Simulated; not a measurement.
Two states of CoPdO2

```xyz
4
Lattice="2.8118 0.0000 0.0000 -1.3237 6.1680 0.0000 0.0000 0.0000 18.5163" Properties=species:S:1:pos:R:3 pbc="T T T"
Pd    2.3579    0.1407    8.8027
Co   -0.3826    3.4084   10.0163
O    -0.3924    2.1180    8.5000
O     1.0272    4.2504    9.0444
```

Level: PBE, with U_eff = 6.37 eV on Co d, U_eff = 3.37 eV on Pd d (all-electron-ortho-atomic projectors), dipole correction along c; 420 eV; 7×3×1 (shifted by 0.5, 0, 0 steps) mesh; fermi-dirac occupations (width 0.1 eV); the program, fixed geometry.

State A: Co2 down, O3 down (collinear spin). State B: Co2 up, O3 down (collinear spin).

**Question.** Compare the two self-consistent states.

**Answer.** State B is lower by 4.8 meV an atom at zero smearing. So small a gap isn't resolved on this mesh where a state is a metal.

```json
{"state": "A", "free energy (meV/atom)": "4.6", "largest moment in a small sphere (μB)": "2.35", "net moment (μB/cell)": "3.07", "gap on mesh (eV)": "metal", "pressure (GPa)": "-0.9", "largest force (eV/Å)": "2.25"}
{"state": "B", "free energy (meV/atom)": "0.0", "largest moment in a small sphere (μB)": "2.36", "net moment (μB/cell)": "1.86", "gap on mesh (eV)": "metal", "pressure (GPa)": "-0.8", "largest force (eV/Å)": "2.46"}
```

Origin: a slab in vacuum, so it need not be a known compound. Caveats: the exchange-correlation potential is rough where the density is thin; another magnetic order, which this cell may not hold, can open a gap; the k mesh is coarse if the cell is a metal; atoms or cell far from equilibrium; stress is the mean over slab and vacuum.

Timing: of two timed runs behind this (inputs of 4 atoms), the shorter took 2 min of wall time and the longer 3.1 min, on one thread (processor not recorded). The program was a development build.
